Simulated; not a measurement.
Input and command of a calculation (plane waves; scalar-relativistic PAW potentials unless the input names others):

```yaml
crystal:
  lattice:
    - [4.3323827579, 0.0, 0.0]
    - [0.0, 4.4600118358, 0.0]
    - [0.0, 0.0, 25.0052094061]
  atoms:
    - { symbol: Ga, position: [0.0, 0.5, 0.2972059056] }
    - { symbol: La, position: [0.5, 0.0, 0.3459331655] }
    - { symbol: Ga, position: [0.0, 0.5, 0.3989588974] }
    - { symbol: Ga, position: [0.5, 0.5, 0.4494828361] }
    - { symbol: La, position: [0.0, 0.0, 0.5000000011] }
    - { symbol: Ga, position: [0.5, 0.5, 0.5505171634] }
    - { symbol: Ga, position: [0.0, 0.5, 0.6010411024] }
    - { symbol: La, position: [0.5, 0.0, 0.654066834] }
    - { symbol: Ga, position: [0.0, 0.5, 0.7027940946] }
basis:
  ecutwfc: 420
kpoints:
  mp_grid: { grid: [8, 8, 1] }
hamiltonian:
  xc: pbe
scf:
  occupations: { method: gaussian, width: 0.1 }
  mixing: { preconditioner: ldos }
output:
  forces: true
  eigenvalues: true
efield:
  axis: 3
  dipole_correction: true
  ramp_width: 0.04
```

```bash
dft run input.yaml --threads 4 --pin off --max-ram 10240MiB --backend cpu --events-out ev --progress --plain --runs-dir out
```

Abridged log:
```
Basis set: ecut = 420 eV, 9503 PW (Γ), exchange–correlation on 60×60×360 points (8 copies of the dense FFT grid, shifted against one another)
Bands: 67, of which v1, the nominal top of the filled ones, is band 56 counted from 1 (55 counted from 0)
Symmetry: 4 space group operations
k-points: 25 of 64
SCF iter   1: F=—  HF=-41451.601299 eV  |F-HF|=—  |Δ(HF+E_count)|=         —  Δρ=2.60e-3  dr2=3.73e-1  ethr=1.77e-3  p=0.000 e·Å  D=7.10e-11 V/Å  ΔV_dip= 0.00 eV  dr2_dipole=7.87e-8  V_vac-E_F(+/−)=4.36/4.36 eV  ⟨swp⟩=7.0  Hψ=6707  notcnv=0
efield: sawtooth ramp at fractional position 0.9800 (placed from the atoms, in the widest stretch of the axis that holds none; the zero of the levels goes with the place), width 0.0400; the density the first Hamiltonian is built on has a dipole p = 0.000 e·Å; the dipole correction subtracts the counter field D = 7.10e-11 V/Å, which shifts the + side's vacuum level by  0.00 eV against the − side's; the planar-averaged density in the ramp window peaks in size at 6.8e-6 e/Å³
SCF iter   2: F=—  HF=-41451.570964 eV  |F-HF|=—  |Δ(HF+E_count)|=   3.03e-2  Δρ=1.01e-3  dr2=1.05e-2  ethr=3.36e-4  p=0.000 e·Å  D=1.56e-7 V/Å  ΔV_dip= 0.00 eV  dr2_dipole=1.62e-9  V_vac-E_F(+/−)=4.44/4.44 eV  ⟨swp⟩=3.4  Hψ=2587  notcnv=0  defer=125
SCF iter   3: F=—  HF=-41451.570339 eV  |F-HF|=—  |Δ(HF+E_count)|=   6.24e-4  Δρ=5.75e-4  dr2=3.78e-3  ethr=9.43e-6  p= 0.000 e·Å  D=-1.91e-6 V/Å  ΔV_dip=0.00 eV  dr2_dipole=5.20e-8  V_vac-E_F(+/−)=4.44/4.44 eV  ⟨swp⟩=2.4  Hψ=3102  notcnv=0  defer=125
SCF iter   4: F=—  HF=-41451.569701 eV  |F-HF|=—  |Δ(HF+E_count)|=   6.38e-4  Δρ=2.28e-4  dr2=8.81e-4  ethr=3.41e-6  p= 0.000 e·Å  D=-3.87e-7 V/Å  ΔV_dip=0.00 eV  dr2_dipole=9.67e-10  V_vac-E_F(+/−)=4.45/4.45 eV  ⟨swp⟩=2.0  Hψ=2674  notcnv=0  defer=125
SCF iter   5: F=—  HF=-41451.569581 eV  |F-HF|=—  |Δ(HF+E_count)|=   1.20e-4  Δρ=6.03e-5  dr2=5.58e-5  ethr=7.94e-7  p=0.000 e·Å  D=2.39e-7 V/Å  ΔV_dip= 0.00 eV  dr2_dipole=2.03e-11  V_vac-E_F(+/−)=4.45/4.45 eV  ⟨swp⟩=2.0  Hψ=2831  notcnv=0  defer=125
SCF iter   6: F=—  HF=-41451.569588 eV  |F-HF|=—  |Δ(HF+E_count)|=   6.74e-6  Δρ=1.94e-5  dr2=4.26e-6  ethr=5.02e-8  p=0.000 e·Å  D=2.21e-7 V/Å  ΔV_dip= 0.00 eV  dr2_dipole=3.83e-11  V_vac-E_F(+/−)=4.46/4.46 eV  ⟨swp⟩=2.0  Hψ=2413  notcnv=0  defer=121
SCF iter   7: F=—  HF=-41451.569589 eV  |F-HF|=—  |Δ(HF+E_count)|=   1.16e-6  Δρ=5.18e-6  dr2=3.74e-7  ethr=3.84e-9  p=0.000 e·Å  D=5.88e-8 V/Å  ΔV_dip= 0.00 eV  dr2_dipole=5.35e-13  V_vac-E_F(+/−)=4.46/4.46 eV  ⟨swp⟩=2.2  Hψ=2909  notcnv=0  defer=121
SCF iter   8: F=-41451.569589 eV  HF=-41451.569589 eV  |F-HF|=2.35e-8  |Δ(HF+E_count)|=   1.31e-7  Δρ=2.57e-6  dr2=5.72e-8  ethr=9.01e-11  p=0.000 e·Å  D=1.48e-8 V/Å  ΔV_dip= 0.00 eV  dr2_dipole=2.03e-13  V_vac-E_F(+/−)=4.46/4.46 eV  ⟨swp⟩=18.6  Hψ=9742  notcnv=0
SCF 1 converged in 8 iterations: F = -41451.569589 eV  dr2 = 5.72e-8
SCF converged after 8 iterations
Free energy (F): -41451.569589 eV
Harris-Foulkes:  -41451.569589 eV  (|F-HF|=2.35e-8)
Internal energy: -41451.529520 eV  (E = F + TS)
E sigma→0 (E₀):  -41451.549555 eV
Entropy (-TS):   -0.040069 eV (-4.452 meV/atom)
Fermi energy:    2.298844 eV
Dipole field:    D =  0.000000 V/Å  (p = -0.000001 e·Å, saw-weighted, corrected)
Work function:   Φ+ = 4.4591 eV   Φ− = 4.4591 eV
Levels:          The Fermi level and band energies are counted from a zero that moves with the ramp; work functions are not
--- Forces (eV/Å), atoms counted from 1 ---
  atom   1  Ga     0.00000000     0.00000000     0.00088745
  atom   2  La     0.00000000     0.00000000    -0.00059826
  atom   3  Ga     0.00000000     0.00000000     0.00086566
  atom   4  Ga     0.00000000     0.00000000    -0.00034861
  atom   5  La     0.00000000     0.00000000    -0.00000041
  atom   6  Ga     0.00000000     0.00000000     0.00034869
  atom   7  Ga     0.00000000     0.00000000    -0.00086519
  atom   8  La     0.00000000     0.00000000     0.00059863
  atom   9  Ga     0.00000000     0.00000000    -0.00088781
```

Apart from outputs and empty bands, the input differs from a reference run on usual settings in scf.mixing.preconditioner: left out → "ldos". The reference, at the same geometry (not necessarily relaxed), gave largest force 0.001 eV/Å, no gap on the mesh. This run converged in 8 SCF iterations (reference: 8) with the reference's energy to 0.01 meV/atom, largest force 0.001 eV/Å, no gap on the mesh.

Spin-orbit coupling is left out, which matters for the bands of heavy elements. The AlB2 structure is a prototype's; whether LaGa2 takes it wasn't checked.

The run took 22 s on 4 threads of Intel(R) Xeon(R) Processor @ 2.70GHz (shared host), peak memory 1.4 GiB.
